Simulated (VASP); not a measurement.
# ZnSnN2 (P3m1) in VASP: notebook, part 2 of 2

VASP 6.6.1.

**4. Single point, r2SCAN**

This run uses another cell than the first one, of 12.63 Å³/atom, 1.002 times its volume.

File INCAR:

```
SYSTEM = ZnSnN2
  ALGO = Normal
  EDIFF = 1E-6
  ENCUT = 520
  ISIF = 2
  ISMEAR = 0
  KPAR = 4
  LASPH = .TRUE.
  LCHARG = .FALSE.
  LMIXTAU = .TRUE.
  LREAL = .FALSE.
  LWAVE = .FALSE.
  METAGGA = R2SCAN
  NELM = 150
  PREC = Accurate
  SIGMA = 0.1
```

File KPOINTS:

```
k-points
0
G
  12 12 6
  0 0 0
```

File POSCAR:

```
ZnSnN2                                  
1.0
    3.2718861412      0.0000000000      0.0000000000
   -1.6359430706      2.8335365128     -0.0000000000
   -0.0000000000      0.0000000000      5.4494124277
  Zn              Sn              N             
     1     1     2
Direct
     0.0000000000000000    1.0000000000000000    0.4156991173235295
     0.3333333300000021    0.6666666699999979    0.9588859654644156
     0.6666666699999979    0.3333333300000021    0.2175214442975432
     0.0000000000000000    1.0000000000000000    0.7739796329145063
```

Potentials or basis: VASP PAW PBE potentials, release 64 (Zn, Sn_d, N).

On the command line:

```bash
cat potpaw_PBE.64/Zn/POTCAR potpaw_PBE.64/Sn_d/POTCAR potpaw_PBE.64/N/POTCAR > POTCAR
mpirun -np 4 vasp_std > vasp.out
```

OUTCAR:

```text
SYSTEM = ZnSnN2
   EDIFF = 1E-6
   ENCUT = 520
   ISIF = 2
   ISMEAR = 0
   LASPH = .TRUE.
   LREAL = .FALSE.
   METAGGA = R2SCAN
   NELM = 150
   PREC = Accurate

 ion  position               nearest neighbor table
   1  0.000  0.000  0.416-   4 1.95   3 2.18   3 2.18   3 2.18   2 3.12   2 3.12   2 3.12
   2  0.333  0.667  0.959-   4 2.14   4 2.14   4 2.14   3 2.36   3 2.36   3 2.36   1 3.12   1 3.12
                             1 3.12
   3  0.667  0.333  0.218-   1 2.18   1 2.18   1 2.18   2 2.36   2 2.36   2 2.36
   4  0.000  0.000  0.774-   1 1.95   2 2.14   2 2.14   2 2.14

  LATTYP: Found a hexagonal cell.
 ALAT       =     3.2718861412
 C/A-ratio  =     1.6655263027

  Lattice vectors:

 A1 = (   3.2718861412,   0.0000000000,   0.0000000000)
 A2 = (  -1.6359430706,   2.8335365128,   0.0000000000)
 A3 = (   0.0000000000,   0.0000000000,   5.4494124277)

Analysis of symmetry for initial positions (statically):
=====================================================================
 Subroutine PRICEL returns:
 Original cell was already a primitive cell.

 Routine SETGRP: Setting up the symmetry group for a
 hexagonal supercell.
[... 166 lines left out ...]
  ext. energy  EPLUGINS =         0.00000000
  ---------------------------------------------------
  free energy    TOTEN  =       -51.79317053 eV

  energy without entropy =      -51.79317053  energy(sigma->0) =      -51.79317053

 E-fermi :   6.1724     XC(G=0): -12.3412

 val. band max:        5.7705345612   @ k =   0.1667   0.0000   0.1667
 cond. band min:       6.5436326216   @ k =   0.0000   0.0000   0.0000
 fundamental gap:      0.7730980604
 Fermi energy:         6.1723748818

 k-point     1 :       0.0000    0.0000    0.0000
  band No.  band energies     occupation
      1     -15.6713      2.00000
      2     -15.6486      2.00000
      3     -15.6485      2.00000
      4     -15.4938      2.00000
      5     -15.4938      2.00000
      6     -10.8739      2.00000
[... 589 lines left out ...]
     21      12.1735      0.00000
     22      14.6209      0.00000

 [... further k-points ...]
[... 5 lines left out ...]
  --------------------------------------------------------------------------------------
  -------------------------------------------------------------------------------------
  Total       -1.7089445     -1.7089445     -1.7410959      0.0000000      0.0000000      0.0000000
  in kB      -54.1953313    -54.1953311    -55.2149410      0.0000000      0.0000000      0.0000000
  external PRESSURE =     -54.5352011 kB  Pullay stress =       0.0000000 kB

 VOLUME and BASIS-vectors are now :
 -----------------------------------------------------------------------------
  energy-cutoff  :      520.00
  volume of cell :       50.52
      direct lattice vectors                 reciprocal lattice vectors
     3.271886141  0.000000000  0.000000000     0.305634107  0.176457934  0.000000000
    -1.635943071  2.833536513  0.000000000     0.000000000  0.352915869  0.000000000
     0.000000000  0.000000000  5.449412428     0.000000000  0.000000000  0.183506023

 POSITION                                       TOTAL-FORCE (eV/Angst)
 -----------------------------------------------------------------------------------
      0.00000      0.00000      2.26532        -0.000000      0.000000     -0.005600
     -0.00000      1.88902      5.22537         0.000000      0.000000     -0.016715
      1.63594      0.94451      1.18536        -0.000000     -0.000000     -0.112579
      0.00000      0.00000      4.21773         0.000000     -0.000000      0.134893
 -----------------------------------------------------------------------------------
    total drift:                               -0.000011      0.000007      0.001210

  FREE ENERGIE OF THE ION-ELECTRON SYSTEM (eV)
  ---------------------------------------------------
  free  energy   TOTEN  =       -51.7931705328 eV

  energy  without entropy=      -51.7931705327  energy(sigma->0) =      -51.79317053
```

stdout:

```text
POSCAR found type information on POSCAR ZnSnN
 POSCAR found :  3 types and       4 ions
 scaLAPACK will be used
 -----------------------------------------------------------------------------
|                                                                             |
|                                                                             |
|     You enforced a specific xc type in the INCAR file but a different       |
|     I HOPE YOU KNOW WHAT YOU ARE DOING!                                     |
|                                                                             |
 -----------------------------------------------------------------------------

 LDA part: xc-table for (None), standard interpolation
 POSCAR, INCAR and KPOINTS ok, starting setup
 FFT: planning ... GRIDC
 FFT: planning ... GRID_SOFT
 FFT: planning ... GRID
 WAVECAR not read
 entering main loop
```

It took 52 s on 4 MPI ranks of Intel Xeon Platinum 8559C (Emerald Rapids), shared host; peak memory 0.25 GiB.

What came out:

| Quantity | Value |
| --- | --- |
| Free energy | -51.7932 eV |
| Pressure | -5.5 GPa |
| Largest force | 0.135 eV/Å |
| Band gap on the k mesh | 0.77 eV, indirect (least direct gap 1.01 eV) |

Forces in eV/Å, atoms in the order of the input:
```
Zn   0.000  0.000 -0.006
Sn   0.000  0.000 -0.017
N    0.000  0.000 -0.113
N    0.000  0.000  0.135
```

Caveat: the PAW data sets were made with another functional, which shifts forces and pressure a little; spin-orbit coupling is left out, which moves the levels of the heavy elements. A k mesh can miss the band edges.
